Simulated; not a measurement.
Theory: DFT PBE, scalar-relativistic, plane waves, PAW. Several structures of TiSb₂Se₂ were relaxed, and the powder pattern of one of them was computed from 10° to 70° in 2θ (λ = 1.5406 Å; lines under 1 % are left out).

Cu Kα1 powder pattern (kinematic, no thermal factors).
```csv
2θ (°),relative intensity
15.98,20
24.07,2
27.49,17
28.67,13
31.96,100
32.28,9
36.86,19
40.67,3
42.90,25
48.61,30
49.29,1
49.79,13
51.50,5
54.95,1
56.75,2
57.36,7
57.41,2
58.22,4
59.36,17
59.56,9
62.53,4
65.18,4
65.56,2
66.81,6
```

Question: Which structure gives it?
A.

Space group P6/mmm (No. 191). a = 5.153 Å, b = 5.153 Å, c = 8.183 Å, α = 90.00°, β = 90.00°, γ = 120.00°
```
atom  site  symmetry       x       y       z
  Ti    1b     6/mmm  0.0000  0.0000  0.5000
  Sb    2d      -6m2  0.3333  0.6667  0.5000
  Se    2e       6mm  0.0000  0.0000  0.2091
```

B.

Space group P-3m1 (No. 164). a = 3.743 Å, b = 3.743 Å, c = 11.083 Å, α = 90.00°, β = 90.00°, γ = 120.00°
| atom | site | symmetry | x | y | z |
| --- | --- | --- | --- | --- | --- |
| Ti | 1a | -3m. | 0.0000 | 0.0000 | 0.0000 |
| Sb | 2d | 3m. | 0.3333 | 0.6667 | 0.5846 |
| Se | 2d | 3m. | 0.3333 | 0.6667 | 0.1330 |

C.

Space group I4/mmm (No. 139). a = 3.689 Å, b = 3.689 Å, c = 19.176 Å, α = 90.00°, β = 90.00°, γ = 90.00°
```csv
atom,site,symmetry,x,y,z
Ti,2a,4/mmm,0.0000,0.0000,0.0000
Sb,4e,4mm,0.0000,0.0000,0.4243
Se,4d,-4m2,0.0000,0.5000,0.2500
```

Answer: B. Its strongest line, at 2θ = 31.96°, has d = λ/(2 sin θ) = 2.798 Å and is the (1 0 2) reflection of the conventional P-3m1 cell with a = 3.743 Å, c = 11.083 Å. The others have their strongest lines at 10.8° (A); 35.6° (C).

The cells needn't be stable.
